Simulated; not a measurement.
## LuBi: one input, then a changed one

The structure comes from a relaxation in the same program, started in the wurtzite type, and has space group P6_3/mmc. Whether it is a known phase or the ground state wasn't checked. The relaxation left the symmetry of that type.

First run: DFT, PBE, PAW with the program's default frozen-core files, scalar-relativistic.

Command: `dft run input.yaml --threads 1 --pin off --max-ram 4096MiB --backend cpu --events-out ev --progress --plain --runs-dir out` The run took 70 s on 1 thread of Arm Neoverse V2, on a shared host, peak memory 0.71 GiB.

```yaml
crystal:
  lattice:
    - [5.2973923499, 0.0, 0.0]
    - [-2.648696175, 4.5876763488, 0.0]
    - [0.0, 0.0, 6.1739646792]
  atoms:
    - { symbol: Lu, position: [0.3333333333, 0.6666666667, -0.0619989159] }
    - { symbol: Lu, position: [0.6666666667, 0.3333333333, 0.4380010841] }
    - { symbol: Bi, position: [0.3333333333, 0.6666666667, 0.4379989159] }
    - { symbol: Bi, position: [0.6666666667, 0.3333333333, 0.9379989159] }
kpoints:
  mp_grid: { grid: [9, 9, 5] }
  band_path:
    path:
      - [0.0, 0.0, 0.0]
      - [0.5, 0.0, 0.0]
      - [0.3333333333, 0.3333333333, 0.0]
      - [0.0, 0.0, 0.0]
      - [0.0, 0.0, 0.5]
      - [0.5, 0.0, 0.5]
      - [0.3333333333, 0.3333333333, 0.5]
      - [0.0, 0.0, 0.5]
      - [0.5, 0.0, 0.5]
    npoints: 14
scf:
  occupations: { method: fermi_dirac, width: 0.05 }
hamiltonian:
  xc: pbe
  pseudopotentials: { kind: paw }
output:
  forces: true
  stress: true
  eigenvalues: true
  efg: { contact_densities: true }
  populations: true
  bader: true
  dos: { projected: true, de: 0.2, e_range: [-14, 8] }
  write_density: true
  write_potential: true
  elf: true
  volumetric_format: npy
```

Result: converged; pressure 0.01 GPa; no gap on the k mesh; 8 SCF iterations.

No spin–orbit coupling, which matters for the heavy atoms here.

The input is then changed:

```diff
@@ -10,5 +10,5 @@
     - { symbol: Bi, position: [0.6666666667, 0.3333333333, 0.9379989159] }
 kpoints:
-  mp_grid: { grid: [9, 9, 5] }
+  mp_grid: { grid: [14, 14, 8] }
   band_path:
     path:
@@ -34,9 +34,8 @@
   efg: { contact_densities: true }
   populations: true
-  bader: true
-  dos: { projected: true, de: 0.2, e_range: [-14, 8] }
   write_density: true
   write_potential: true
   elf: true
   volumetric_format: npy
+accuracy: high
```

What does the second run give?

It converged; energy at zero smearing -0.6 meV/atom from the first run; pressure 0.02 GPa; no gap on the k mesh; 10 SCF iterations.

The results part of its log:

```
SCF 1 converged in 10 iterations: F = -54259.968462 eV  dr2 = 5.73e-12
  greatest PAW one-centre occupation: 0.998 electrons in one spin orbital (limit 2), on the Lu atom at site 1 (counted from 0), in its partial waves of l = 0
NSCF: frozen V_eff on 113 k-points
SCF converged after 10 iterations
Free energy (F): -54259.968462 eV
Harris-Foulkes:  -54259.968462 eV  (|F-HF|=1.46e-11)
Internal energy: -54259.966794 eV  (E = F + TS)
E sigma→0 (E₀):  -54259.967628 eV
Entropy (-TS):   -0.001669 eV (-0.417 meV/atom)
Fermi energy:    9.615139 eV
--- Per-component energies (eV) ---
  E_band       = -474.901156
  E_kinetic    = 1441.369177
  E_local      = -19527.544629  (includes V_loc(G=0)·N_el)
  E_nonlocal   = 2267.803362
  E_hartree    = 8005.775854
  E_xc         = -736.181531
  E_vxc        = -802.072275  (∫ρ·V_xc dr)
  E_paw        = -36075.691912  (= ΣΔE_a)
  E_vpaw       = 133.992479  (= ΣTr[D̂ρ^β])
  E_aug_tail   = -0.000809  (compensation charges beyond the density's cutoff)
  E_ewald      = -9635.496306
  E_smearing   = -0.001669  (= −TS)
  E_closure    = -0.000000  (closes the sum)
  Σ components = -54259.968462   (vs F -54259.968462, Δ=0.00e0)
--- Forces (eV/Å), atoms counted from 1 ---
  atom   1  Lu    -0.00000000    -0.00000000     0.00000000
  atom   2  Lu     0.00000000     0.00000000     0.00000000
  atom   3  Bi    -0.00000000    -0.00000000     0.00000000
  atom   4  Bi     0.00000000     0.00000000     0.00000000
  max |Σ_I F_I| component: 4.63e-17 eV/Å
--- Stress (GPa, compression-positive) ---
        0.042164       0.000000       0.000000
        0.000000       0.042164       0.000000
        0.000000       0.000000      -0.020957
  P = ⅓ Tr σ = 0.0211 GPa (0.211 kbar)
--- PAW observables at the nuclei: V_zz in 10²¹ V/m², potentials from the cell's mean, atoms counted from 1 ---
  atom   1  Lu V_zz =    -9.468765   η = 0.0000   by run symmetry: allowed
            electrostatic potential = -13864.928495 V   contact ρ = 6964870.018672 e/Å³
  atom   2  Lu V_zz =    -9.468765   η = 0.0000   by run symmetry: allowed
            electrostatic potential = -13864.928495 V   contact ρ = 6964870.018672 e/Å³
  atom   3  Bi V_zz =    -3.809587   η = 0.0000   by run symmetry: allowed
            electrostatic potential = -17829.828830 V   contact ρ = 17905943.124329 e/Å³
  atom   4  Bi V_zz =    -3.809587   η = 0.0000   by run symmetry: allowed
            electrostatic potential = -17829.828830 V   contact ρ = 17905943.124329 e/Å³
--- Band table (eV; the first three rows and the last of 120) ---
  k-point 0: bands = ["-47.6356", "-47.6347", "-18.3410", "-18.3410", "-18.3276", "-18.3276", "-18.2705", "-18.2379", "-12.5703", "-12.5695", "-12.5208", "-12.5208", "-12.5199", "-12.5199", "-12.5156", "-12.5156", "-12.4966", "-12.4966", "-1.6944", "-0.7177", "3.6219", "3.6245", "3.6282", "3.6364", "3.6406", "3.6406", "3.6418", "3.6418", "3.6477", "3.6560", "3.6560", "3.6596", "3.6596", "3.6675", "6.6715", "7.3599", "7.3599", "7.9597", "7.9597", "10.2532", "10.4580", "10.4580", "10.4640", "10.7108", "11.6741", "12.1169", "12.1169", "13.3563"]
  k-point 1: bands = ["-47.6355", "-47.6347", "-18.3405", "-18.3405", "-18.3282", "-18.3282", "-18.2709", "-18.2408", "-12.5670", "-12.5662", "-12.5208", "-12.5208", "-12.5202", "-12.5202", "-12.5144", "-12.5144", "-12.4971", "-12.4971", "-1.6464", "-0.7356", "3.6220", "3.6244", "3.6284", "3.6357", "3.6405", "3.6405", "3.6416", "3.6416", "3.6492", "3.6569", "3.6569", "3.6602", "3.6602", "3.6700", "6.5579", "7.3575", "7.3575", "7.8942", "7.8942", "9.2989", "10.5886", "10.5886", "10.6208", "10.9534", "12.1698", "12.1698", "12.6841", "13.2931"]
  k-point 2: bands = ["-47.6354", "-47.6348", "-18.3392", "-18.3392", "-18.3297", "-18.3297", "-18.2713", "-18.2483", "-12.5589", "-12.5582", "-12.5209", "-12.5209", "-12.5207", "-12.5207", "-12.5116", "-12.5116", "-12.4986", "-12.4986", "-1.5113", "-0.7982", "3.6223", "3.6241", "3.6290", "3.6343", "3.6402", "3.6402", "3.6410", "3.6410", "3.6537", "3.6590", "3.6590", "3.6615", "3.6615", "3.6749", "6.3695", "7.3593", "7.3593", "7.7429", "7.7429", "8.1573", "10.7773", "10.9275", "10.9275", "11.4019", "12.2668", "12.2668", "13.1589", "13.1589"]
  k-point 119: bands = ["-47.6351", "-47.6351", "-18.3386", "-18.3386", "-18.3328", "-18.3328", "-18.2634", "-18.2634", "-12.5400", "-12.5400", "-12.5354", "-12.5354", "-12.5308", "-12.5308", "-12.5053", "-12.5053", "-12.5038", "-12.5038", "-0.7955", "-0.7955", "3.6070", "3.6070", "3.6221", "3.6221", "3.6383", "3.6383", "3.6412", "3.6412", "3.6592", "3.6592", "3.6653", "3.6653", "3.6798", "3.6798", "5.4442", "5.4442", "7.3119", "7.3119", "8.2417", "8.2417", "10.7371", "10.7371", "11.9568", "11.9568", "12.1650", "12.1650", "12.2486", "12.2486"]
--- Löwdin populations: 4 sites ---
  site symbol       q [e]
     0     Lu     24.3920
     1     Lu     24.3920
     2     Bi     15.5438
     3     Bi     15.5438
  spilling = 0.001605 (of n_electrons = 80.000000)
```
